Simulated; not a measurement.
# Polymorphs of Li3Si2N

Theory: DFT PBE, scalar-relativistic, plane waves, PAW. Settings: cutoff 420 eV, Γ-centred meshes spaced at most about 0.3 Å⁻¹, and about 0.25 Å⁻¹ or finer for metals (2π included), Gaussian smearing. Spin is collinear in cells that carry moments; the others ran without spin or lost their moments.

Energies over the elements count from the elements' standard structures at the same level (N₂ as a molecule), with no fitted energy shifts.

All energies are static (0 K, no zero-point motion). Larger cells and other orderings weren't all tried, so the list isn't exhaustive. For metals, differences of a few meV/atom aren't resolved. The magnetic state reached may not be the lowest.

Invented guesses were relaxed alike, and ends that match in structure, energy and magnetic state were merged. ΔE counts from the first row. Coordination counts Li or Si atoms around N (for each partner element, those within 1.25 times its shortest distance or 1.15 times the sum of covalent radii, where it is the nearest in units of that sum or under 1.3; a plus sign parts groups by distance over the sum of covalent radii; the shortest distance is added where it exceeds 1.18 times the sum of covalent radii). The ends were matched against large subsets of the Crystallography Open Database and the Materials Project, so a missing match doesn't prove that a structure is unreported.

| # | reached from | type and space group | atoms | Å³/atom | coordination | ΔE (meV/atom) | gap on mesh (eV) | moments | in databases |
| --- | --- | --- | --- | --- | --- | --- | --- | --- | --- |
| 1 | random cell | R-3m (No. 166) | 6 | 12.9 | N 2+6 | 0 | 0.00 | none | no match |
| 2 | random cell | Cmmm (No. 65) | 6 | 16.2 | N 2+6 | 89 | 0.00 | none | no match |
| 3 | Er2Co3Cu type (R-3m) | R-3m (No. 166) | 6 | 11.8 | N 6 | 259 | 0.00 | none | no match |
| 4 | Li2AgF3 type (P-3m1) | P-3m1 (No. 164) | 6 | 12.6 | N 6 | 266 | 0.00 | none | no match |
| 5 | random cell | P-62m (No. 189) | 6 | 22.7 | N 2 | 273 | 0.00 | none | no match |
| 6 | NdB2Rh3 type (P6/mmm) | P6/mmm (No. 191) | 6 | 13.2 | N 6 from 2.7 Å | 712 | 0.00 | none | no match |
| 7 | random cell | P6/mmm (No. 191) | 6 | 26.4 | N 6+12 from 4.3 Å | 1189 | 0.00 | parallel, 1.8 μB | no match |

The lowest: Space group R-3m (No. 166), trigonal, a = 4.775 Å, c = 11.752 Å. Around Li lie 2 N at 2.39 Å, 4 Li at 2.39 Å, 2 Si at 2.58 Å and 4 Si at 2.95 Å; Si is surrounded by 1 N at 1.74 Å, 3 Li at 2.58 Å, 3 Si at 2.79 Å and 6 Li at 2.95 Å; around N lie 2 Si at 1.74 Å and 6 Li at 2.39 Å. Its energy over the elements is −0.06 eV/atom. It lies below the elements, which doesn't yet make it stable against other compounds or structures. An observed structure of this formula, if there is one, may be missing.

```
Li Si N
1.0
     2.38758    1.37847    3.91727
    -2.38758    1.37847    3.91727
     0.00000   -2.75694    3.91727
Li Si N
3 2 1
Direct
  0.50000 0.50000 0.00000
  0.00000 0.50000 0.50000
  0.50000 0.00000 0.50000
  0.14776 0.14776 0.14776
  0.85224 0.85224 0.85224
  0.00000 0.00000 0.00000
```

The second: Space group Cmmm (No. 65), orthorhombic, a = 4.623 Å, b = 8.187 Å, c = 5.140 Å. Around Li on a site of symmetry mm2 lie 1 Li at 2.30 Å, 2 N at 2.58 Å, 2 Si at 2.64 Å and 3 Li at 2.71–2.84 Å; Li on a site of symmetry mmm is surrounded by 2 N at 2.57 Å, 4 Li at 2.71 Å and 4 Si at 3.09 Å; Si is surrounded by 1 N at 1.71 Å, 2 Si at 2.41 Å, 2 Li at 2.64 Å and 6 Li at 3.09–3.10 Å; around N lie 2 Si at 1.71 Å and 6 Li at 2.57–2.58 Å. Counting Li or Si atoms around N, the first and the second both have N 2+6. The second holds Si–Si chains (shortest 2.41 Å); in the first the shortest Si–Si distance is 2.79 Å, near bonding range too. Cells relaxed within their symmetry can be saddle points.

```cif
data_structure
_symmetry_space_group_name_H-M 'Cmmm'
_symmetry_Int_Tables_number 65
_cell_length_a 4.6226
_cell_length_b 8.1870
_cell_length_c 5.1398
_cell_angle_alpha 90.000
_cell_angle_beta 90.000
_cell_angle_gamma 90.000
_cell_volume 194.52
loop_
_atom_site_label
_atom_site_type_symbol
_atom_site_symmetry_multiplicity
_atom_site_Wyckoff_symbol
_atom_site_fract_x
_atom_site_fract_y
_atom_site_fract_z
_atom_site_occupancy
Li1 Li 4 k 0.00000 0.00000 0.22363 1
Li2 Li 2 c 0.50000 0.00000 0.50000 1
Si1 Si 4 i 0.00000 0.29089 0.00000 1
N1 N 2 b 0.50000 0.00000 0.00000 1
```

Some candidate types were left out of the draw beforehand, so a known form may be missing.
